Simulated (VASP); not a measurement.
Write the native input for VASP 6.6.1 that does the following.

- Task: single point
- Functional: PBE
- Potentials or basis: VASP PAW PBE potentials, release 64 (Cs_sv, H)
- Cutoff: 520 eV
- k mesh: 8 × 8 × 8
- Occupations: fermi-dirac, width 0.02 eV
- Spin: no spin polarisation
- Dipole correction: no
- Further INCAR settings: ALGO = Normal; EDIFF = 1e-06; NBANDS = 12

The structure of CsH lies in POSCAR:

```
CsH
1.0
    0.0000000000      3.1892664561      3.1892664561
    3.3334212999      0.0000000000      3.1892664561
    3.3334212999      3.1892664561      0.0000000000
Cs H
1 1
Direct
    0.0000000000      0.0000000000      0.0000000000
    0.5000000000      0.5000000000      0.5000000000
```

The cell was built by a generator and needn't be a form met in nature.

The cell isn't the ideal one: uniaxial_x strain +4.5%.

One way to write it, as run:

INCAR

```
  ALGO = Normal
  EDIFF = 1E-6
  ENCUT = 520
  GGA = PE
  ISIF = 2
  ISMEAR = -1
  LASPH = T
  LCHARG = F
  LREAL = F
  LWAVE = F
  NBANDS = 12
  NELM = 60
  PREC = Accurate
  SIGMA = 0.02
```

KPOINTS

```
k-points
0
Gamma
  8 8 8
```

Potentials or basis: VASP PAW PBE potentials, release 64 (Cs_sv, H).

Launch:

```bash
$ cat potpaw_PBE.64/Cs_sv/POTCAR potpaw_PBE.64/H/POTCAR > POTCAR
$ mpirun -np 1 vasp_std > vasp.out
```

Results of the run:

| Item | Value |
| --- | --- |
| Pressure | -0.1 GPa |
| Band gap on the k mesh | 2.35 eV, direct |

Caveat: spin-orbit coupling is left out, which moves the levels of the heavy elements.

Run time: 36 s on 1 thread of Intel(R) Xeon(R) Platinum 8259CL CPU @ 2.50GHz (Skylake/Cascade Lake), on a shared host, peak memory 0.22 GiB.
